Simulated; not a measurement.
Structure: a 12-atom cell of HfSiO₄ built on the anatase structure (relaxed group C2/m), at its r2SCAN minimum. The symmetry is C2/m (No. 12, monoclinic); a = 10.376 Å, b = 3.745 Å, c = 7.371 Å, β = 111.0° in the conventional setting, 11.14 Å³ an atom. Around Hf lie 6 O at 1.99–2.17 Å; around O lie 2 Si at 1.90 Å and 1 Hf at 2.12 Å; around O lie 1 Si at 1.74 Å and 2 Hf at 2.03–2.17 Å; around O lie 1 Si at 1.75 Å and 2 Hf at 1.99 Å; around Si lie 6 O at 1.74–1.90 Å; around O lie 2 Si at 1.77 Å and 1 Hf at 2.07 Å.

```yaml
crystal:
  lattice:
    - [5.18753, -1.87264, 0.05067]
    - [5.18753, 1.87264, 0.05067]
    - [-2.71191, 0.00000, 6.85387]
  atoms:
    - { symbol: Hf, position: [0.85234, 0.85234, 0.80476] }
    - { symbol: Hf, position: [0.14766, 0.14766, 0.19524] }
    - { symbol: O, position: [0.36702, 0.36702, 0.30528] }
    - { symbol: O, position: [0.07627, 0.07627, 0.89968] }
    - { symbol: O, position: [0.92373, 0.92373, 0.10032] }
    - { symbol: O, position: [0.71763, 0.71763, 0.23116] }
    - { symbol: Si, position: [0.89879, 0.89879, 0.32209] }
    - { symbol: Si, position: [0.10121, 0.10121, 0.67791] }
    - { symbol: O, position: [0.28237, 0.28237, 0.76884] }
    - { symbol: O, position: [0.08094, 0.08094, 0.42872] }
    - { symbol: O, position: [0.91906, 0.91906, 0.57128] }
    - { symbol: O, position: [0.63298, 0.63298, 0.69472] }
```

3 runs of a PAW code on this cell differ in the functional (and in the settings that go with it). Levels are in eV from each run's valence top; v1 is the last filled band, c1 the first empty one.

Run A, mean stress -0.4 GPa (compression positive):

| point | v2 | v1 | c1 | c2 |
| --- | --- | --- | --- | --- |
| Γ | -0.77 | -0.54 | 7.23 | 7.31 |
| C | -0.28 | -0.24 | 6.81 | 7.22 |
| Y₂ | -0.86 | -0.31 | 7.29 | 7.67 |
| M₂ | -0.69 | -0.57 | 7.41 | 7.52 |

Run B, mean stress -0.4 GPa (compression positive):

| point | v2 | v1 | c1 | c2 |
| --- | --- | --- | --- | --- |
| Γ | -0.76 | -0.54 | 6.46 | 6.57 |
| C | -0.27 | -0.23 | 6.04 | 6.44 |
| Y₂ | -0.86 | -0.31 | 6.51 | 6.89 |
| M₂ | -0.68 | -0.57 | 6.63 | 6.75 |

Run C, mean stress 0.0 GPa (compression positive):

| point | v2 | v1 | c1 | c2 |
| --- | --- | --- | --- | --- |
| Γ | -0.75 | -0.52 | 5.26 | 5.48 |
| C | -0.26 | -0.23 | 4.87 | 5.23 |
| Y₂ | -0.86 | -0.31 | 5.30 | 5.66 |
| M₂ | -0.66 | -0.56 | 5.42 | 5.57 |

**Question.** Match the runs to r2SCAN, HSE06, PBE0.

**Answer.** A is PBE0, B is HSE06, C is r2SCAN. In order of the gap: r2SCAN 4.81, HSE06 5.98, PBE0 6.75 eV. The stress vanishes for r2SCAN, which relaxed the cell.

Spin-unpolarised throughout. Whether this structure exists isn't addressed.

No spin-orbit coupling is included; it can move band edges with weight on the heavy atoms by tenths of an eV.

The stress of a hybrid is loosely converged in these runs.

The meshes of the hybrids are coarse, so their gaps aren't converged to the digits shown.

Wall times with 12 atoms in the input: r2SCAN single point, 4 s; PBE band structure, 4.3 s; r2SCAN relaxation, 16 s; PBE relaxation, 21 s; HSE06 single point, 39 s; PBE0 single point, 39 s. They ran on one NVIDIA H100 GPU, with 2 threads of AMD EPYC 7R13 (Zen 3). This isn't a like-for-like benchmark. The hosts were shared with other jobs. The program was a development build.
